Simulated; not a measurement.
The cell is AlBAs2, ordered on the zincblende lattice (I-42d) with 8 atoms a cell; cell and atoms were relaxed with r2SCAN. Space group I-42d (No. 122), tetragonal; conventional cell a = 5.308 Å, c = 10.178 Å, 17.92 Å³ an atom. B is surrounded by 4 As at 2.12 Å; As is surrounded by 2 B at 2.12 Å and 2 Al at 2.44 Å; Al is surrounded by 4 As at 2.44 Å.

```yaml
crystal:
  lattice:
    - [-2.65396, 2.65396, 5.08921]
    - [2.65396, -2.65396, 5.08921]
    - [2.65396, 2.65396, -5.08921]
  atoms:
    - { symbol: B, position: [0.00000, 0.00000, 0.00000] }
    - { symbol: As, position: [0.37500, 0.32244, 0.44744] }
    - { symbol: B, position: [0.75000, 0.25000, 0.50000] }
    - { symbol: As, position: [0.07244, 0.62500, 0.94744] }
    - { symbol: Al, position: [0.50000, 0.50000, 0.00000] }
    - { symbol: As, position: [0.87500, 0.92756, 0.55256] }
    - { symbol: Al, position: [0.25000, 0.75000, 0.50000] }
    - { symbol: As, position: [0.67756, 0.12500, 0.05256] }
```

4 runs of the program on this cell differ in the functional (and in the settings that go with it). Levels are in eV from each run's valence top; v1 is the last filled band, c1 the first empty one.

Run A, mean stress 0.0 GPa (compression positive):

| point | v5 | v3 | v1 | c1 | c2 | c3 |
| --- | --- | --- | --- | --- | --- | --- |
| Γ | -2.86 | 0.00 | 0.00 | 1.14 | 1.83 | 3.25 |
| X | -1.87 | -1.33 | -1.04 | 2.22 | 2.22 | 3.56 |
| P | -2.57 | -1.39 | -1.33 | 2.85 | 2.85 | 3.15 |
| N | -3.28 | -2.15 | -1.20 | 3.32 | 3.46 | 3.92 |

Run B, mean stress -0.6 GPa (compression positive):

| point | v5 | v3 | v1 | c1 | c2 | c3 |
| --- | --- | --- | --- | --- | --- | --- |
| Γ | -3.04 | -0.01 | 0.00 | 2.12 | 2.82 | 4.34 |
| X | -1.99 | -1.41 | -1.09 | 3.27 | 3.27 | 4.66 |
| P | -2.73 | -1.47 | -1.40 | 3.98 | 3.98 | 4.20 |
| N | -3.48 | -2.29 | -1.26 | 4.42 | 4.63 | 4.99 |

Run C, mean stress +1.8 GPa (compression positive):

| point | v5 | v3 | v1 | c1 | c2 | c3 |
| --- | --- | --- | --- | --- | --- | --- |
| Γ | -2.72 | 0.00 | 0.00 | 0.85 | 1.52 | 2.72 |
| X | -1.81 | -1.26 | -0.97 | 1.87 | 1.87 | 3.16 |
| P | -2.48 | -1.32 | -1.26 | 2.56 | 2.56 | 2.71 |
| N | -3.16 | -2.07 | -1.14 | 3.02 | 3.12 | 3.54 |

Run D, mean stress -0.5 GPa (compression positive):

| point | v5 | v3 | v1 | c1 | c2 | c3 |
| --- | --- | --- | --- | --- | --- | --- |
| Γ | -2.99 | -0.01 | 0.00 | 1.46 | 2.15 | 3.70 |
| X | -1.96 | -1.38 | -1.06 | 2.62 | 2.62 | 3.98 |
| P | -2.68 | -1.44 | -1.37 | 3.31 | 3.31 | 3.53 |
| N | -3.42 | -2.25 | -1.23 | 3.75 | 3.95 | 4.31 |

**Question.** Match the runs to PBE, r2SCAN, HSE06, PBE0.

**Answer.** A is r2SCAN, B is PBE0, C is PBE, D is HSE06. In order of the gap: PBE 0.85, r2SCAN 1.14, HSE06 1.46, PBE0 2.12 eV. The stress vanishes for r2SCAN, which relaxed the cell.

No spin polarisation and no zero-point or thermal motion; the cell was built from a prototype and may be hypothetical.

Spin-orbit coupling is left out.

The stress of a hybrid is loosely converged in these runs.

The meshes of the hybrids are coarse, so their gaps aren't converged to the digits shown.

Wall-clock times with 8 atoms in the input: PBE band structure, 25 s; r2SCAN single point, 31 s; PBE relaxation, 55 s; r2SCAN relaxation, 82 s; HSE06 single point, 5 min; PBE0 single point, 5.1 min. They ran on 4 threads of Intel Xeon at 2.5 GHz (Skylake/Cascade Lake). Launch command: `dft run input.yaml --threads 4 --pin off --max-ram 6451MiB --backend cpu --events-out ev --progress --plain --runs-dir out`. The times give a sense of scale, and aren't a controlled comparison. The hosts were shared, and the program was a development build.
